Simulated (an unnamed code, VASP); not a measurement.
## Co: VASP beside the unnamed code

```
Co
1.0
     0.00000    2.45922    2.45922
     2.45922    0.00000    2.45922
     2.45922    2.45922    0.00000
Co
2
Cartesian
  0.6148 0.6148 0.6148
  4.3036 4.3036 4.3036
```

Alike in both runs: task single point; functional LDA; k mesh 13 × 13 × 13; occupations fermi-dirac, width 0.1 eV; no spin polarisation.

|  | VASP | unnamed code |
| --- | --- | --- |
| version | VASP 6.6.1 | unnamed code |
| potentials or method | VASP PAW LDA potentials, release 64 (Co) | plane waves (420 eV) with PAW, scalar-relativistic |
| plane-wave cutoff (eV) | 520 | 420 |
| valence electrons in the cell | 18 | 34 |

The unnamed code gave:

- pressure (GPa): -10.7

**Question.** Estimate VASP's values.

**Answer.** Pressure (GPa): -11.6.

The two sets of potentials don't hold the same shells in valence. The unnamed code warned: «pseudo_functional_mismatch».

Caveats: the run has no spin polarisation. Spin polarisation is off, so any magnetic state and its effect on volume and gap are missing.

How long it took:

|  | VASP | unnamed code |
| --- | --- | --- |
| wall time | not given | 1.5 s |
| run on | 1 core | 2 threads |
| processor | AMD EPYC 7R43 (Zen 3) | Arm Neoverse V2 |
| launch command | `mpirun -np 1 vasp_std > vasp.out` | `dft run input.yaml --threads 2 --pin off --max-ram 5120MiB --backend cpu --events-out ev --progress --plain --runs-dir out` |

Each time is that of a single run on a shared host, so it is rough. A run may also have computed things that aren't shown. The unnamed code was a development build.
